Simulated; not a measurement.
Cu Kα1 powder pattern (kinematic, no thermal factors).
2θ (°) (relative intensity): 11.70 (2), 12.61 (100), 13.52 (1), 17.24 (1), 17.91 (1), 27.22 (6), 27.23 (3), 30.10 (32), 30.11 (63), 37.55 (17), 37.56 (16), 37.57 (34), 37.58 (8), 38.49 (2), 47.77 (22), 47.79 (1), 47.80 (11), 48.11 (11), 48.12 (22), 49.94 (7), 49.94 (7), 49.95 (7), 52.14 (7), 57.80 (10), 57.82 (5), 59.79 (4), 59.82 (2), 62.58 (2), 62.58 (8), 62.60 (4), 62.61 (4), 66.64 (3), 70.12 (4), 70.16 (7), 73.38 (1), 73.41 (3), 73.63 (5), 73.65 (5), 73.68 (5), 78.44 (4), 78.44 (4), 78.45 (4), 80.19 (2), 82.63 (5), 82.64 (2), 82.65 (4), 82.67 (4), 82.67 (2), 86.29 (3), 86.32 (3), 86.35 (3), 88.82 (2), 88.85 (4), 89.56 (4), 89.57 (4), 89.62 (4), 89.83 (4), 89.84 (2)

The pattern is computed from a structure relaxed with DFT PBE, scalar-relativistic, plane waves, PAW. No spin polarisation. Its elements are Hf, Se, Zr.

Q: Give the structure.

A: Hf$_{3}$ZrSe$_{8}$.
Space group P2/m (No. 10). a = 6.545 Å, b = 7.559 Å, c = 7.012 Å, α = 90.00°, β = 90.04°, γ = 90.00°
```csv
atom,site,symmetry,x,y,z
Zr,1d,2/m,0.5000,0.0000,0.0000
Hf,2i,2,0.0000,0.7498,0.0000
Hf,1e,2/m,0.5000,0.5000,0.0000
Se,4o,1,0.6679,0.7483,0.2252
Se,2n,m,0.1671,0.5000,0.2246
Se,2m,m,0.1643,0.0000,0.2252
```

A pattern alone doesn't exclude other cells with like lines; this is the one computed.

The cell was found from a structure generator's guess, not taken from experiment. No dispersion correction is applied, so the spacing between layers, chains or molecules is poorly fixed.

Wall time of the runs with 12 atoms in the input, where recorded: PBE single point, 2 min; PBE cell relaxation, 4.1 min. They ran on 4 threads of Intel Xeon 6975P-C (Granite Rapids). Launch command: `dft run input.yaml --threads 4 --pin off --max-ram 8192MiB --backend cpu --events-out ev --progress --plain --runs-dir out`. Each time covers all that its run computed. The hosts were shared with other jobs. The program was a development build.
